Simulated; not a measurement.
# Charge transition levels of F started in the widest void in cubic perovskite KTaO3

Supercell of 41 atoms (a = 7.971 Å, b = 7.971 Å, c = 7.971 Å, α = 90.00°, β = 90.00°, γ = 90.00°), the single k point (¼, ¼, ¼) without its symmetry partners, the program with PAW and plane waves, without spin–orbit coupling. Each charge state was relaxed with PBEsol; where several starts ran, each row takes the lowest. The valence top and gap of the host come from its small cell on a dense mesh, with the band extrema sought between the mesh points, lined up by the mean potential. Energies hold the monopole and alignment terms (assumed dielectric constant 200) and put the Fermi level at the host's valence top.

PBEsol (host gap 2.13 eV):

```csv
charge,energy less that of q = +1 (eV),moment (μB),nearest atoms to the placed atom or the middle of the vacant sites (Å)
+1*,0.000,0 (no spin),"Ta 1.99, O 2.00, O 2.00, K 2.38, K 2.39, O 2.68"
0,0.300,1.0,"Ta 2.00, O 2.08, O 2.08, K 2.34, K 2.34, O 2.61"
−1,1.204,0 (no spin),"Ta 2.10, O 2.14, O 2.27, K 2.33, K 2.33, O 2.34"
```

Problem. Where do the PBEsol transition levels lie? A level (q/q′) is [E(q′) − E(q)]/(q − q′).

Solution. Among the charges computed, from the valence top: (+1/0) at 0.30 eV (with a starred state); (0/−1) at 0.90 eV.

* the charge sits partly or wholly in a band of the host, so this cell can't place a level with this state, and a match or miss with it says little.

Semilocal functionals tend to spread a hole or an electron that a hybrid traps.

Each state relaxed from few starts and may have missed a lower structure; the structure can change with the charge, also beyond the atoms listed.

The ideal cubic host may itself distort around the defect, which enters these energies.

By PBEsol the host's top filled band at this k point lies 0.18 eV below the valence top and its lowest empty band 0.80 eV above the conduction edge. A charge in those bands shifts the levels by as much, and the point-charge term doesn't apply to it.

Among the charges computed, interstitial fluorine takes up an electron once the Fermi level rises above 0.90 eV, near the middle of the PBEsol gap, and so acts as a deep acceptor that could compensate donors in n-type material. An isolated fluoride ion would hold its 2p electrons deeply, so a level this far above the valence top needs another cause. The dense perovskite probably supplies it: the ion is pressed against potassium and oxygen at distances well short of ordinary ionic contacts, and repulsion between filled F 2p and O 2p shells can push an antibonding combination into the gap.

The neutral geometry fits this picture. With one electron missing, the two nearest oxygens sit at 2.08 Å, against 2.14 and 2.27 Å in the negative state, which suggests a weak F–O interaction with a partly emptied antibonding orbital. The third oxygen moves the other way, so the shell doesn't simply contract. Donor behaviour of the interstitial isn't established, nor is its abundance relative to fluorine on an oxygen site, the familiar donor configuration.

Wall times: PBEsol single point (7 runs), 0.3 to 7.3 s each on 7 to 8 threads, plus one NVIDIA GB300 GPU for 3 of the runs; PBEsol relaxation (3 runs, 41 atoms), 6.5 to 12 s each on one NVIDIA GB200 GPU, with 8 threads. They ran on 7 to 8 threads of Arm Neoverse V2 (where recorded), plus one NVIDIA GB200 or GB300 GPU for 6 of the runs. Launch command of the longest: `dft run in.yaml --threads 8 --pin off --max-ram 118750MiB --runs-dir r --events-out ev --progress --plain --backend cuda --devices 0, --max-vram 170GiB`. Each time covers all that its run computed. Some machines were shared with other jobs. The program was a development build.
